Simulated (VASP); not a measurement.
# KI: optical spectrum of independent particles, by functional and spin-orbit coupling

KI, Cmcm (no. 63), 4 atoms in the cell.

| Functional | Spin-orbit coupling | ε at zero frequency, electronic | Refractive index at 633 nm | Refractive index at 1064 nm | Direct gap on the mesh (eV) |
|---|---|---|---|---|---|
| PBE | no | 3.06 | 1.80 | 1.76 | 3.74 |
| LDA | no | 3.20 | 1.85 | 1.81 | 3.40 |
| PBEsol | no | 3.11 | 1.82 | 1.78 | 3.61 |
| r2SCAN | no | 2.83 | 1.72 | 1.69 | 4.38 |
| TB-mBJ | no | 2.50 | 1.60 | 1.59 | 5.78 |
| PBE | yes | 3.08 | 1.81 | 1.77 | 3.46 |
| TB-mBJ | yes | 2.51 | 1.61 | 1.59 | 5.49 |

Limits: this is another structure than the stable one of the compound; rows 1, 2, 3, 4, 5: spin-orbit coupling is left out, which can matter with atoms this heavy; the pull between electron and hole is left out; rows 1, 2, 3, 4, 6: the onset follows the functional's gap, which semilocal functionals usually make too small; ε and the spectrum are means over the tensor's diagonal, which can differ by direction here.

## Input of the first row

INCAR:
```
ALGO = Normal
CSHIFT = 0.1
EDIFF = 1E-7
ENCUT = 300
GGA = PE
ISMEAR = 0
KPAR = 4
LASPH = T
LCHARG = F
LOPTICS = T
LWAVE = T
NBANDS = 40
NEDOS = 2000
PREC = Accurate
SIGMA = 0.02
```

KPOINTS:
```
k-points
0
Gamma
  8 8 4
```

POSCAR:
```
KI
1.0
    2.5126600000     -4.2552270000      0.0000000000
    2.5126600000      4.2552270000      0.0000000000
    0.0000000000      0.0000000000      8.6765890000
I K
2 2
Direct
    0.1597700000      0.8402300000      0.7500000000
    0.8402300000      0.1597700000      0.2500000000
    0.5000000000      0.5000000000      0.0000000000
    0.5000000000      0.5000000000      0.5000000000
```

Commands:
```
cat potpaw_PBE.64/I/POTCAR potpaw_PBE.64/K_sv/POTCAR > POTCAR
mpirun -np 4 vasp_std > vasp.out
```

Changes of row 6 against the first:
```
- NBANDS = 40
+ NBANDS = 80
+ LSORBIT = True
+ MAGMOM = 12*0
+ GGA_COMPAT = False
- mpirun -np 4 vasp_std > vasp.out
+ mpirun -np 4 vasp_ncl > vasp.out
```

VASP 6.6.1 took 35 s on 4 cores (Intel Xeon 6975P-C (Granite Rapids)), a shared host.
